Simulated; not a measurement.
**GeCl2: rattling a relaxed structure**

The structure comes from a generated guess, relaxed at this level; another structure or a mixture of phases may lie lower.

Theory: DFT PBE+D3(BJ), scalar-relativistic, plane waves, PAW. Plane waves to 420 eV, a k mesh through Γ of 6×4×4 on the computed 6-atom cell and Gaussian smearing (0.02 eV); no spin polarisation.

The cell below (6 atoms, space group P-1 (No. 2)) is relaxed within its symmetry.

```yaml
crystal:
  lattice:
    - [4.33457, 0.00000, 0.00000]
    - [2.11892, 5.75776, 0.00000]
    - [1.37591, 0.85972, 6.43711]
  atoms:
    - { symbol: Ge, position: [0.77318, 0.50615, 0.26630] }
    - { symbol: Ge, position: [0.22682, 0.49386, 0.73370] }
    - { symbol: Cl, position: [0.96598, 0.78446, 0.34891] }
    - { symbol: Cl, position: [0.69375, 0.73006, 0.90711] }
    - { symbol: Cl, position: [0.30625, 0.26994, 0.09289] }
    - { symbol: Cl, position: [0.03402, 0.21554, 0.65109] }
```

For the test a repeat of it with 12 atoms (edges 6.14, 6.64, 8.67 Å) was strained at random (σ = 1.5 % a component), the atoms were moved at random (σ = 0.05 Å), and all was relaxed again on a coarse 4×2×2 mesh (in the run’s order of axes) with 0.10 eV smearing, with no symmetry imposed.

Q: What happens?

A: It returns, within 1 meV/atom of the unmoved cell on that mesh and with the same symmetry when read at 0.1 Å. No instability shows in this cell; modes of other wave vectors, which need another repeat, aren't tested.

Wall times, where recorded: PBE+D3(BJ) single point (12 atoms), 4.4 s; PBE+D3(BJ) cell relaxation (2 runs, 6 to 12 atoms), 10 to 40 s each. They ran on 4 threads of Arm Neoverse V1. Launch command: `dft run input.yaml --threads 4 --pin off --max-ram 8192MiB --backend cpu --events-out ev --progress --plain --runs-dir out`. The times give a sense of scale, and aren't a controlled comparison. The hosts were shared, so the times are rough. The program was a development build.
